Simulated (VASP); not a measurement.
Set up this calculation in VASP 6.6.1, as the native input.

* Task: single point
* Functional: PBE
* Dispersion: D3(BJ)
* Potentials or basis: VASP PAW PBE potentials, release 64 (Ti_sv, B)
* Cutoff: 520 eV
* k mesh: 14 × 14 × 14
* Occupations: gaussian, width 0.1 eV
* Spin: no spin polarisation
* Dipole correction: no
* Further INCAR settings: ALGO = Fast; EDIFF = 1e-06; NBANDS = 23

The structure of TiB lies in POSCAR:

```
TiB
1.0
    1.6220832765     -4.1920474936      0.0000000000
    1.6220832765      4.1920474936      0.0000000000
    0.0000000000      0.0000000000      3.0214681970
Ti B
2 2
Direct
    0.8556375101      0.1443624899      0.7500000000
    0.1443624899      0.8556375101      0.2500000000
    0.5587504137      0.4412495863      0.7500000000
    0.4412495863      0.5587504137      0.2500000000
```

The cell was built by a generator and needn't be a form met in nature.

The cell isn't the ideal one: relaxed again under DFT PBE+D3(BJ), scalar-relativistic, plane waves, PAW.

The input as run:

INCAR

```
SYSTEM = TiB
ALGO = Fast
EDIFF = 1E-6
ENCUT = 520
GGA = PE
ISIF = 2
ISMEAR = 0
IVDW = 12
LASPH = .True.
LCHARG = .False.
LREAL = .False.
LWAVE = .False.
NBANDS = 23
NELM = 100
PREC = Accurate
SIGMA = 0.1
```

KPOINTS

```
k-points
0
Gamma
  14 14 14
  0 0 0
```

Potentials or basis: VASP PAW PBE potentials, release 64 (Ti_sv, B).

The run is started by

```sh
$ cat potpaw_PBE.64/Ti_sv/POTCAR potpaw_PBE.64/B/POTCAR > POTCAR
$ mpirun -np 1 vasp_std > vasp.out
```

Results of the run:

- Pressure: 0.0 GPa
- Largest force: 0.015 eV/Å
- Band gap on the k mesh: none (metal or under the smearing width)
- Dispersion energy per atom: -0.484 eV

Caveat: pairwise dispersion overbinds metals, which lowers pressure and volume.

Run time: 22 min on 1 thread of Intel(R) Xeon(R) Platinum 8259CL CPU @ 2.50GHz (Skylake/Cascade Lake) (shared host), peak memory 0.49 GiB.
